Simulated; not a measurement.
## C started on a Si site in 4H-SiC, 256 atoms, charge 0 (k site)

All numbers come from an electronic-structure code (PAW, plane waves, no spin–orbit coupling) at the single k point (¼, ¼, ¼) without its symmetry partners. The atoms were relaxed with PBEsol in a fixed cell; other functionals are single points on those atoms unless said otherwise. The valence top and gap of the host come from its small cell on a dense mesh, with the band extrema sought between the mesh points, lined up by the mean potential, PBEsol gap 2.12 eV, HSE06 gap 3.14 eV.

Cell: a = 12.312 Å, b = 10.663 Å, c = 20.152 Å, α = 90.00°, β = 90.00°, γ = 90.00°.

Nearest atoms after relaxation, from the placed atom (for vacancies from the middle of the vacant sites): C at 1.65 Å, C at 1.66 Å, C at 1.66 Å, C at 1.66 Å, Si at 3.02 Å, Si at 3.02 Å, Si at 3.02 Å, Si at 3.02 Å.

Chemical potentials μ are those of reference phases of the elements at zero temperature by the same functional (the usual solids, diamond for C, grey Sn, and the molecules H2, N2, O2, F2, Cl2, Br2 and S8).

| functional | E(defect) − E(host) − Σ nμ + q·E_VBM (eV) | monopole (eV) | alignment (eV) | formation energy at E_F = VBM (eV) | moment (μB) | wall time, shared host |
| --- | --- | --- | --- | --- | --- | --- |
| PBEsol | 3.43 | 0.00 | 0.00 | 3.43 | 0 (no spin) | 26 s on NVIDIA GB300 (relaxation) |
| HSE06 | 3.81 | 0.00 | 0.00 | 3.81 | 0 (no spin) | 4.2 min on NVIDIA GB300 |

HSE06 one-electron levels near the gap (the ten most localised at most), from the host's valence top:

```tsv
level (eV)	spin	filling	atoms sharing it	element of the atom with most weight
-0.25	both	2.00	192.3	spread
-0.20	both	2.00	192.9	spread
-0.11	both	2.00	187.2	spread
3.44	both	0.00	228.1	spread
```

All elements are taken at their own reference at once; growth conditions shift these energies, within the limits that competing phases set.

One k point and a cell of this size can leave errors of several tenths of an eV in such numbers.
